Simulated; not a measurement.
All numbers below come from DFT PBE, scalar-relativistic, plane waves, PAW. All cells share a 420 eV cutoff and Γ-centred k meshes spaced at most about 0.3 Å⁻¹ (about 0.25 or finer for metals, 2π included). No spin polarisation.

These are static total energies at zero pressure.

Two forms of In₂SnTe₃ were relaxed alike.

A.

Space group P4mm (No. 99). a = 4.453 Å, b = 4.453 Å, c = 10.501 Å, α = 90.00°, β = 90.00°, γ = 90.00°
| atom | site | symmetry | x | y | z |
| --- | --- | --- | --- | --- | --- |
| In | 1b | 4mm | 0.5000 | 0.5000 | 0.7538 |
| In | 1a | 4mm | 0.0000 | 0.0000 | 0.2422 |
| Sn | 1a | 4mm | 0.0000 | 0.0000 | 0.5326 |
| Te | 2c | 2mm. | 0.5000 | 0.0000 | 0.0136 |
| Te | 1b | 4mm | 0.5000 | 0.5000 | 0.4441 |

B.

Space group P-4m2 (No. 115). a = 4.370 Å, b = 4.370 Å, c = 10.464 Å, α = 90.00°, β = 90.00°, γ = 90.00°
| atom | site | symmetry | x | y | z |
| --- | --- | --- | --- | --- | --- |
| In | 2g | 2mm. | 0.0000 | 0.5000 | 0.6232 |
| Sn | 1a | -4m2 | 0.0000 | 0.0000 | 0.0000 |
| Te | 2g | 2mm. | 0.0000 | 0.5000 | 0.3314 |
| Te | 1b | -4m2 | 0.5000 | 0.5000 | 0.0000 |

Problem. Which form is favoured at zero pressure, and by what margin per atom?

Solution. B is lower, by 131 meV/atom. A has space group P4mm (No. 99), 34.7 Å³/atom and no gap on its mesh; B has space group P-4m2 (No. 115), 33.3 Å³/atom and no gap. Counting Te atoms around In and Sn (those within 1.25 times the shortest such distance or 1.15 times the sum of covalent radii; a plus sign parts nearer from farther groups; the shortest distance is added where it is long for a bond; a slash parts the counts of unlike sites), A has In 5/4+4, Sn 4 from 3.3 Å and B has In 5, Sn 4. In A, In on its first site is surrounded by 1 Te at 3.25 Å, 4 Te at 3.52 Å and 4 Sn at 3.91 Å; around Sn lie 1 In at 3.05 Å, 4 Te at 3.28 Å and 4 In at 3.91 Å; around Te on a site of symmetry 2mm lie 4 Te at 3.15 Å, 2 In at 3.27 Å and 2 In at 3.52 Å; 2 more sites not described. In B, In has 5 Te at 3.05–3.13 Å; Sn is surrounded by 4 Te at 3.09 Å; Te on a site of symmetry 2mm is surrounded by 5 In at 3.05–3.13 Å; 1 more site not described. Both come from invented guesses.

No dispersion correction is applied, so the spacing and binding between layers, chains or molecules are poorly described (P-4m2), and this can change margins and order among such cells. Spin–orbit coupling, which can matter for Te, is left out. Cells relaxed within their symmetry can be saddle points.
